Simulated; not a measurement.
RaGaGeH (space group P3m1, from a cell of BaGaGeH)

Level of theory: DFT, PBE, scalar-relativistic, no spin polarisation; plane waves to 600 eV with PAW datasets, 10×10×6 k-mesh, Gaussian smearing of 0.05 eV. The datasets are the program's generated set soft_2.

```cif
data_structure
_symmetry_space_group_name_H-M 'P 1'
_symmetry_Int_Tables_number 1
_cell_length_a 4.4293
_cell_length_b 4.4293
_cell_length_c 5.4555
_cell_angle_alpha 90.000
_cell_angle_beta 90.000
_cell_angle_gamma 120.000
_cell_volume 92.69
loop_
_atom_site_label
_atom_site_type_symbol
_atom_site_fract_x
_atom_site_fract_y
_atom_site_fract_z
_atom_site_occupancy
Ra1 Ra 0.33333 0.66667 0.00618 1
Ga1 Ga 0.00000 0.00000 0.55105 1
Ge1 Ge 0.66667 0.33333 0.45195 1
H1 H 0.00000 0.00000 0.87072 1
```

The start was a prototype's sites filled with these elements, not a measured cell.

Q: Which orbitals carry the states at the Fermi level, and how many states are there?

A: The filled and empty bands only just touch, so this is a zero-gap or semimetallic case rather than a good metal. Within 0.1 eV of it: Ge 4p 65 %, Ga 4p 32 % (shares among the projected shells). The density of states at the Fermi level is about 0.026 states/eV per cell, averaged over 0.3 eV.

Density of states (tetrahedra, averaged over 0.5 eV; states/eV per cell of 4 atoms; energy in eV from the Fermi level; projections on Löwdin-orthogonalised atomic orbitals, summed over sites):

```
    E  total  Ge 4p  Ga 4p  H 1s  Ga 4s  Ge 4s
-7.60   1.06   0.03   0.21  0.02   0.13   0.59
-7.10   0.03   0.00   0.01  0.00   0.00   0.02
-6.60   0.29   0.06   0.02  0.05   0.13   0.02
-6.10   1.48   0.23   0.14  0.25   0.52   0.21
-5.60   1.01   0.11   0.14  0.23   0.24   0.20
-5.10   1.06   0.06   0.18  0.36   0.13   0.20
-4.60   0.16   0.00   0.03  0.07   0.01   0.04
-4.10   0.00   0.00   0.00  0.00   0.00   0.00
-3.60   0.00   0.00   0.00  0.00   0.00   0.00
-3.10   2.71   0.64   0.82  0.79   0.17   0.03
-2.60   0.99   0.33   0.31  0.14   0.10   0.03
-2.10   1.14   0.49   0.41  0.04   0.08   0.03
-1.60   1.53   0.75   0.57  0.03   0.07   0.03
-1.10   1.31   0.71   0.39  0.05   0.04   0.02
-0.60   4.07   2.67   0.49  0.26   0.04   0.06
-0.10   0.24   0.15   0.05  0.02   0.00   0.00
 0.40   0.04   0.01   0.01  0.00   0.01   0.01
 0.90   0.51   0.09   0.16  0.01   0.06   0.06
 1.40   1.53   0.27   0.45  0.06   0.16   0.13
 1.90   1.98   0.34   0.43  0.07   0.22   0.14
 2.40   2.11   0.26   0.46  0.09   0.15   0.11
 2.90   2.49   0.31   0.47  0.11   0.14   0.08
 3.40   2.93   0.40   0.52  0.11   0.13   0.09
 3.90   3.15   0.39   0.49  0.06   0.10   0.08
 4.40   2.83   0.35   0.43  0.02   0.06   0.06
 4.90   2.36   0.29   0.31  0.02   0.07   0.05
 5.40   2.79   0.25   0.32  0.05   0.05   0.05
 5.90   2.86   0.24   0.29  0.04   0.04   0.04
```

No spin–orbit coupling, a notable omission for heavy elements. At this volume the filled and empty bands only touch, so this is a zero-gap semimetal rather than a metal, and a semilocal functional can cause such a touching.

Run time: the PBE single point behind this (4 atoms in its input) needed 1.9 min on 2 threads of Arm Neoverse V2, with a peak memory of 1.1 GiB. The command was `dft run input.yaml --threads 2 --pin off --max-ram 3072MiB --backend cpu --events-out ev --progress --plain --runs-dir out`. The host was shared, so the time is rough. The program was a development build.
